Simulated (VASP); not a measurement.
# MoS2 in VASP: notebook

The runs below take MoS2 through single point, with PBE, HSE06.

Everything below comes from runs of VASP 6.6.1. Logs are shortened: lines on timing, memory, paths and dates and some standing lists are left out, and cuts for length are marked.

## 1. The slab as given

The cell holds a slab with vacuum, 3 atoms: a = 3.192 Å, b = 3.160 Å, c = 20.000 Å, α = 90.00°, β = 90.00°, γ = 120.33°.

## 2. Single point, PBE, spin-orbit coupling, no magnetisation

File INCAR:

```
ALGO = Fast
EDIFF = 1E-7
ENCUT = 520
GGA = PE
GGA_COMPAT = F
ISIF = 2
ISMEAR = -1
KPAR = 4
LASPH = T
LCHARG = F
LMAXMIX = 4
LNONCOLLINEAR = T
LORBIT = 11
LREAL = F
LSORBIT = T
LWAVE = F
MAGMOM = 0 0 0 0 0 0 0 0 0
NBANDS = 39
NELM = 100
PREC = Accurate
SIGMA = 0.05
```

File KPOINTS:

```
k-points
0
Gamma
  12 12 1
```

File POSCAR:

```
MoS2                                    
1.0
    3.1916000000      0.0000000000      0.0000000000
   -1.5958000000      2.7273356990      0.0000000000
    0.0000000000      0.0000000000     20.0000000000
  Mo              S             
     1     2
Direct
     0.3328084938130045    0.6656169877260180    0.5000000000000000
     0.6669290864434991    0.3338581727869895    0.5783368947516557
     0.6669290864434991    0.3338581727869895    0.4216631052483443
```

Potentials or basis: VASP PAW PBE potentials, release 64 (Mo_sv, S).

The run is started by

```sh
cat potpaw_PBE.64/Mo_sv/POTCAR potpaw_PBE.64/S/POTCAR > POTCAR
mpirun -np 4 vasp_ncl > vasp.out
```

OUTCAR:

```text
EDIFF = 1E-7
   ENCUT = 520
   GGA = PE
   ISIF = 2
   ISMEAR = -1
   LASPH = T
   LNONCOLLINEAR = T
   LORBIT = 11
   LREAL = F
   LSORBIT = T
   NELM = 100
   PREC = Accurate

 ion  position               nearest neighbor table
   1  0.333  0.666  0.500-   2 2.40   3 2.40   2 2.41   3 2.41   2 2.41   3 2.41
   2  0.667  0.334  0.578-   1 2.40   1 2.41   1 2.41
   3  0.667  0.334  0.422-   1 2.40   1 2.41   1 2.41

  Warning from LATTYP: Monoclinic adjustment (A1->A3, A2->A1, A3->A2)!
  LATTYP: Found a base centered orthorhombic cell.
 ALAT       =     3.1916000000
 B/A-ratio  =     1.7090711236
 C/A-ratio  =     6.2664494298

  Lattice vectors:

 A1 = (   1.5958000000,  -2.7273356990,   0.0000000000)
 A2 = (   1.5958000000,   2.7273356990,   0.0000000000)
 A3 = (   0.0000000000,   0.0000000000,  20.0000000000)

Analysis of symmetry for initial positions (statically):
=====================================================================
 Subroutine PRICEL returns:
 Original cell was already a primitive cell.

 Routine SETGRP: Setting up the symmetry group for a
 base centered orthorhombic supercell.

 Subroutine GETGRP returns: Found  4 space group operations
 (whereof  4 operations were pure point group operations)
 out of a pool of  8 trial point group operations.

The static configuration has the point symmetry C_2v.

Analysis of symmetry for dynamics (positions and initial velocities):
=====================================================================
 Subroutine PRICEL returns:
 Original cell was already a primitive cell.

 Routine SETGRP: Setting up the symmetry group for a
 base centered orthorhombic supercell.

 Subroutine GETGRP returns: Found  4 space group operations
 (whereof  4 operations were pure point group operations)
 out of a pool of  8 trial point group operations.

The dynamic configuration has the point symmetry C_2v.

Analysis of structural, dynamic, and magnetic symmetry:
=====================================================================
 Subroutine PRICEL returns:
 Original cell was already a primitive cell.

 Routine SETGRP: Setting up the symmetry group for a
 base centered orthorhombic supercell.

 Subroutine GETGRP returns: Found  4 space group operations
 (whereof  4 operations were pure point group operations)
 out of a pool of  8 trial point group operations.

The overall configuration has the point symmetry C_2v.

 Subroutine INISYM returns: Found  4 space group operations
 (whereof  4 operations are pure point group operations),
 and found     1 'primitive' translations

----------------------------------------------------------------------------------------

                                     Primitive cell

  volume of cell :     174.0913

  direct lattice vectors                    reciprocal lattice vectors
     3.191600000  0.000000000  0.000000000     0.313322471  0.183329100  0.000000000
    -1.595800000  2.727335699  0.000000000     0.000000000  0.366658201  0.000000000
     0.000000000  0.000000000 20.000000000     0.000000000  0.000000000  0.050000000

  length of vectors
     3.191600000  3.159895197 20.000000000     0.363015881  0.366658201  0.050000000

  position of ions in fractional coordinates (direct lattice)
     0.332808494  0.665616988  0.500000000
     0.666929086  0.333858173  0.578336895
     0.666929086  0.333858173  0.421663105

  ion indices of the primitive-cell ions
   primitive index   ion index
                 1           1
                 2           2
                 3           3

----------------------------------------------------------------------------------------

 KPOINTS: k-points

Automatic generation of k-mesh.
 Grid dimensions read from file:
 generate k-points for:   12   12    1

[... 79 lines left out ...]
   EFERMI_NEDOS =   21; number of points for ismear=-14 and -15
   IALGO  =     68    algorithm
   IMIX   =      4    mixing-type and parameters
     AMIX     =   0.40;   BMIX     =  1.00
     AMIX_MAG =   1.60;   BMIX_MAG =  1.00
  volume/ion in A,a.u.               =      58.03       391.61
  Fermi-wavevector in a.u.,A,eV,Ry     =   0.868574  1.641367 10.264523  0.754421
  Thomas-Fermi vector in A             =   1.987272
   LORBIT       =     11    0 simple, 1 ext, 2 COOP (PROOUT), +10 PAW based schemes
   GGA     = PE    functional components
   LHFCALC =     F    Hartree Fock is set to
   AEXX    =    0.0000 exact exchange contribution
   IVDW    =     0    specifies the selected vdW correction
   LEPSILON=     F    determine dielectric tensor
   LRPA    =     F    only Hartree local field effects (RPA)
 RMM-DIIS sequential band-by-band and
  energy-cutoff  :      520.00
  volume of cell :      174.09
 maximum number of plane-waves:      9452
   NGX = 11   NGY = 11   NGZ = 75

 number of electron      26.0000000 magnetization       0.0000000      0.0000000      0.0000000

 number of electron      26.0000001 magnetization      -0.0000000     -0.0000000     -0.0000000

 number of electron      26.0000001 magnetization      -0.0000000      0.0000000      0.0000000

 number of electron      26.0000001 magnetization      -0.0000000      0.0000000     -0.0000000

 Free energy of the ion-electron system (eV)
  ---------------------------------------------------
  ext. energy  EPLUGINS =         0.00000000
  ---------------------------------------------------
  free energy    TOTEN  =       -21.94685473 eV

  energy without entropy =      -21.94685473  energy(sigma->0) =      -21.94685473

 E-fermi :  -1.1023     XC(G=0):  -3.8360

 val. band max:       -1.9168719232   @ k =   0.3333   0.3333   0.0000
 cond. band min:      -0.2674165281   @ k =   0.3333   0.3333   0.0000
 fundamental gap:      1.6494553950
 Fermi energy:        -1.1022857885

 k-point     1 :       0.0000    0.0000    0.0000
  band No.  band energies     occupation
      1     -62.8395      1.00000
      2     -62.8395      1.00000
      3     -38.4826      1.00000
      4     -38.4826      1.00000
      5     -36.1217      1.00000
      6     -36.1217      1.00000
[... 973 lines left out ...]
     37       6.3612      0.00000
     38       6.3904      0.00000

 [... further k-points ...]

 [bands above 38 left out]

------------------------ aborting loop because EDIFF is reached ----------------------------------------

  FORCE on cell =-STRESS in cart. coord.  units (eV):
  Direction    XX          YY          ZZ          XY          YZ          ZX
  --------------------------------------------------------------------------------------
  -------------------------------------------------------------------------------------
  Total        0.0327807      0.7668331     -0.0137220      0.0000000      0.0000000      0.0000000
  in kB        0.3016839      7.0572314     -0.1262848      0.0000000      0.0000000      0.0000000
  external PRESSURE =       2.4108768 kB  Pullay stress =       0.0000000 kB

 VOLUME and BASIS-vectors are now :
 -----------------------------------------------------------------------------
  energy-cutoff  :      520.00
  volume of cell :      174.09
      direct lattice vectors                 reciprocal lattice vectors
     3.191600000  0.000000000  0.000000000     0.313322471  0.183329100  0.000000000
    -1.595800000  2.727335699  0.000000000     0.000000000  0.366658201  0.000000000
     0.000000000  0.000000000 20.000000000     0.000000000  0.000000000  0.050000000

 POSITION                                       TOTAL-FORCE (eV/Angst)
 -----------------------------------------------------------------------------------
     -0.00000      1.81536     10.00000        -0.000000      0.001939      0.000000
      1.59580      0.91054     11.56674         0.000000     -0.000969      0.002776
      1.59580      0.91054      8.43326         0.000000     -0.000969     -0.002776
 -----------------------------------------------------------------------------------
    total drift:                                0.000000     -0.000095      0.000000

  FREE ENERGIE OF THE ION-ELECTRON SYSTEM (eV)
  ---------------------------------------------------
  free  energy   TOTEN  =       -21.9468547310 eV

  energy  without entropy=      -21.9468547278  energy(sigma->0) =      -21.94685473

 Spin-Orbit-Coupling matrix elements

 Ion:    1  E_soc:     -0.1918838
 l=   1
     0.0000000    -0.0294118    -0.0294475
    -0.0294118     0.0000000    -0.0294089
    -0.0294475    -0.0294089     0.0000000
 l=   2
     0.0000000    -0.0004844     0.0000000    -0.0004813    -0.0021827
    -0.0004844     0.0000000    -0.0015786    -0.0004076    -0.0004845
     0.0000000    -0.0015786     0.0000000    -0.0015738     0.0000000
    -0.0004813    -0.0004076    -0.0015738     0.0000000    -0.0004809
    -0.0021827    -0.0004845     0.0000000    -0.0004809     0.0000000
 l=   3
     0.0000000     0.0000000     0.0000000     0.0000000     0.0000000     0.0000000     0.0000000
     0.0000000     0.0000000     0.0000000     0.0000000     0.0000000     0.0000000     0.0000000
     0.0000000     0.0000000     0.0000000     0.0000000     0.0000000     0.0000000     0.0000000
     0.0000000     0.0000000     0.0000000     0.0000000     0.0000000     0.0000000     0.0000000
[... 29 lines left out ...]
 l=   2
     0.0000000     0.0000000     0.0000000     0.0000000     0.0000000
     0.0000000     0.0000000     0.0000000     0.0000000     0.0000000
     0.0000000     0.0000000     0.0000000     0.0000000     0.0000000
     0.0000000     0.0000000     0.0000000     0.0000000     0.0000000
     0.0000000     0.0000000     0.0000000     0.0000000     0.0000000
 l=   3
     0.0000000     0.0000000     0.0000000     0.0000000     0.0000000     0.0000000     0.0000000
     0.0000000     0.0000000     0.0000000     0.0000000     0.0000000     0.0000000     0.0000000
     0.0000000     0.0000000     0.0000000     0.0000000     0.0000000     0.0000000     0.0000000
     0.0000000     0.0000000     0.0000000     0.0000000     0.0000000     0.0000000     0.0000000
     0.0000000     0.0000000     0.0000000     0.0000000     0.0000000     0.0000000     0.0000000
     0.0000000     0.0000000     0.0000000     0.0000000     0.0000000     0.0000000     0.0000000
     0.0000000     0.0000000     0.0000000     0.0000000     0.0000000     0.0000000     0.0000000

 total charge

# of ion       s       p       d       tot
------------------------------------------
    1        2.290   6.221   3.939  12.449
    2        1.363   2.339   0.000   3.702
    3        1.363   2.339   0.000   3.702
--------------------------------------------------
tot          5.016  10.899   3.939  19.854

 magnetization (x)

# of ion       s       p       d       tot
------------------------------------------
    1        0.000   0.000   0.000   0.000
    2       -0.000  -0.000   0.000  -0.000
    3        0.000   0.000   0.000   0.000
--------------------------------------------------
tot          0.000   0.000   0.000   0.000

 magnetization (y)

# of ion       s       p       d       tot
------------------------------------------
    1        0.000   0.000   0.000   0.000
    2        0.000   0.000   0.000   0.000
    3        0.000   0.000   0.000   0.000
--------------------------------------------------
tot          0.000   0.000   0.000   0.000

 magnetization (z)

# of ion       s       p       d       tot
------------------------------------------
    1        0.000   0.000   0.000   0.000
    2        0.000   0.000   0.000   0.000
    3        0.000   0.000   0.000   0.000
--------------------------------------------------
tot          0.000   0.000   0.000   0.000
```

It took 6.2 min on 4 MPI ranks of AMD EPYC 9R45 (Zen 5), shared host; peak memory 1.2 GiB.

Results:

```
Free energy                                           : -21.9469 eV
Valence electrons inside the program's atomic spheres : Mo 12.45; S 3.70
```

Forces in eV/Å, atoms in the order of the input:
```
Mo   0.000  0.002  0.000
S    0.000 -0.001  0.003
S    0.000 -0.001 -0.003
```

## 3. Single point, HSE06

POSCAR is that of step 2.

File INCAR.step1:

```
ALGO = Normal
EDIFF = 1E-5
ENCUT = 520
GGA = PE
ISIF = 2
ISMEAR = -1
KPAR = 4
LASPH = T
LCHARG = F
LREAL = F
LWAVE = T
NBANDS = 20
NELM = 100
PREC = Accurate
SIGMA = 0.05
```

File INCAR.step2:

```
ALGO = Normal
EDIFF = 1E-7
ENCUT = 520
GGA = PE
HFSCREEN = 0.2
ISIF = 2
ISMEAR = -1
ISTART = 1
KPAR = 4
LASPH = T
LCHARG = F
LHFCALC = T
LREAL = F
LWAVE = F
NBANDS = 20
NELM = 100
PREC = Accurate
PRECFOCK = Normal
SIGMA = 0.05
```

File KPOINTS:

```
k-points
0
Gamma
  6 6 1
```

Potentials or basis: VASP PAW PBE potentials, release 64 (Mo_sv, S).

The run is started by

```sh
cat potpaw_PBE.64/Mo_sv/POTCAR potpaw_PBE.64/S/POTCAR > POTCAR
cp INCAR.step1 INCAR
mpirun -np 4 vasp_std > vasp.out
cp INCAR.step2 INCAR
mpirun -np 4 vasp_std > vasp.out
```

OUTCAR:

```text
EDIFF = 1E-7
   ENCUT = 520
   GGA = PE
   HFSCREEN = 0.2
   ISIF = 2
   ISMEAR = -1
   ISTART = 1
   LASPH = T
   LHFCALC = T
   LREAL = F
   NELM = 100
   PREC = Accurate
   PRECFOCK = Normal

 ion  position               nearest neighbor table
   1  0.333  0.666  0.500-   2 2.40   3 2.40   2 2.41   3 2.41   2 2.41   3 2.41
   2  0.667  0.334  0.578-   1 2.40   1 2.41   1 2.41
   3  0.667  0.334  0.422-   1 2.40   1 2.41   1 2.41
[... 492 lines left out ...]

  FORCE on cell =-STRESS in cart. coord.  units (eV):
  Direction    XX          YY          ZZ          XY          YZ          ZX
  --------------------------------------------------------------------------------------
  -------------------------------------------------------------------------------------
  Total       -1.6065353     -0.8279685     -1.7466133      0.0000000      0.0000000      0.0000000
  in kB      -14.7850844     -7.6198664    -16.0742348      0.0000000      0.0000000      0.0000000
  external PRESSURE =     -12.8263952 kB  Pullay stress =       0.0000000 kB

 VOLUME and BASIS-vectors are now :
 -----------------------------------------------------------------------------
  energy-cutoff  :      520.00
  volume of cell :      174.09
      direct lattice vectors                 reciprocal lattice vectors
     3.191600000  0.000000000  0.000000000     0.313322471  0.183329100  0.000000000
    -1.595800000  2.727335699  0.000000000     0.000000000  0.366658201  0.000000000
     0.000000000  0.000000000 20.000000000     0.000000000  0.000000000  0.050000000

 POSITION                                       TOTAL-FORCE (eV/Angst)
 -----------------------------------------------------------------------------------
     -0.00000      1.81536     10.00000         0.000000      0.022215      0.000000
      1.59580      0.91054     11.56674        -0.000000     -0.011108     -0.547188
      1.59580      0.91054      8.43326        -0.000000     -0.011108      0.547188
 -----------------------------------------------------------------------------------
    total drift:                                0.000000     -0.000097      0.000000

  FREE ENERGIE OF THE ION-ELECTRON SYSTEM (eV)
  ---------------------------------------------------
  free  energy   TOTEN  =       -26.2360367119 eV

  energy  without entropy=      -26.2360367118  energy(sigma->0) =      -26.23603671
```

OUTCAR.step1:

```text
EDIFF = 1E-5
   ENCUT = 520
   GGA = PE
   ISIF = 2
[... 514 lines left out ...]
     -0.00000      1.81536     10.00000        -0.000000      0.001979      0.000000
      1.59580      0.91054     11.56674         0.000000     -0.000990      0.003958
      1.59580      0.91054      8.43326         0.000000     -0.000990     -0.003958
 -----------------------------------------------------------------------------------
    total drift:                                0.000000     -0.000119     -0.000000

  FREE ENERGIE OF THE ION-ELECTRON SYSTEM (eV)
  ---------------------------------------------------
  free  energy   TOTEN  =       -21.8472338054 eV

  energy  without entropy=      -21.8472337981  energy(sigma->0) =      -21.84723380
```

Run time: 14 min. Hardware: 4 MPI ranks of AMD EPYC 9R45 (Zen 5), shared host; peak memory 0.41 GiB.

Results:

* Free energy: -26.2360 eV
* Largest force: 0.547 eV/Å
* Band gap on the k mesh: 2.21 eV, direct

Forces in eV/Å, atoms in the order of the input:
```
Mo   0.000  0.022  0.000
S    0.000 -0.011 -0.547
S    0.000 -0.011  0.547
```

Caveat: the PAW data sets were made with another functional, which shifts forces and pressure a little.
